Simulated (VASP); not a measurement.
## From VASP inputs to the unnamed code: InSb (strained wurtzite)

INCAR

```
LASPH = .TRUE.
ENCUT = 520
LWAVE = .FALSE.
EDIFF = 1E-7
NELM = 120
LREAL = .FALSE.
GGA = PE
ISIF = 2
LELF = .TRUE.
PREC = Accurate
NBANDS = 26
IBRION = -1
LCHARG = .TRUE.
ISMEAR = -1
SIGMA = 0.02
NSW = 0
```

KPOINTS

```
KPOINTS created by Atomic Simulation Environment
0
Gamma
6 6 4
0 0 0
```

KPOINTS_OPT

```
special points
7
Reciprocal
0.0000000000 0.0000000000 0.0000000000 1
0.5000000000 0.0000000000 0.0000000000 1
0.3333333333 0.3333333333 0.0000000000 1
0.0000000000 0.0000000000 0.5000000000 1
0.5000000000 0.0000000000 0.5000000000 1
0.3333333333 0.3333333333 0.5000000000 1
0.0000000000 0.0000000000 -0.0216470000 1
```

POSCAR

```
In Sb
 1.0000000000000000
     4.6709627930673703    0.0000000000288675    0.0000000000000000
    -2.3354813965586851    4.0451724389138244    0.0000000000000000
     0.0000000000000000    0.0000000000000000    7.5720192018999999
 In  Sb
   2   2
Cartesian
 -0.0000000000166666  2.6967816259521720 -0.0049658973423849
  2.3354813965253522  1.3483908129905198  3.7810437036076152
 -0.0000000000166666  2.6967816259521720  2.8444730980548849
  2.3354813965253522  1.3483908129905198  6.6304826990048866
```

VASP ran with the recommended PBE PAW datasets (36 valence electrons in the cell).

Translate these files to an unnamed-code input.



```yaml
crystal:
  lattice:
    - [4.6709627931, 0.0, 0.0]
    - [-2.3354813966, 4.0451724389, 0.0]
    - [0.0, 0.0, 7.5720192019]
  atoms:
    - { symbol: In, position: [0.3333333333, 0.6666666667, -0.0006558221] }
    - { symbol: In, position: [0.6666666667, 0.3333333333, 0.4993441779] }
    - { symbol: Sb, position: [0.3333333333, 0.6666666667, 0.3756558221] }
    - { symbol: Sb, position: [0.6666666667, 0.3333333333, 0.8756558221] }
kpoints:
  mp_grid: { grid: [6, 6, 4] }
  band_path:
    path:
      - [0.0, 0.0, 0.0]
      - [0.5, 0.0, 0.0]
      - [0.3333333333, 0.3333333333, 0.0]
      - [0.0, 0.0, 0.5]
      - [0.5, 0.0, 0.5]
      - [0.3333333333, 0.3333333333, 0.5]
      - [0.0, 0.0, -0.021647]
    npoints: 1
hamiltonian:
  xc: pbe
scf:
  occupations: { method: fermi_dirac, width: 0.02 }
  n_extra_bands: 5
output:
  forces: true
  stress: true
  eigenvalues: true
```

Other inputs would serve too.

```
                              VASP  unnamed
gap between bands v and c  0.00 eV  0.00 eV
         least direct gap  0.00 eV  0.00 eV
                 pressure  0.8 GPa  0.8 GPa
```

Datasets and cutoffs are each program's own. VASP's cell holds 36 valence electrons and the unnamed code's 56. The unnamed code's stress includes a Pulay correction; VASP's doesn't.

The PBE single point behind this (4 atoms in its input) took 90 s of wall time on one MPI rank of Intel Xeon Platinum 8488C. The command was `mpirun -np 1 vasp_std`. The host was shared, so the time is rough.
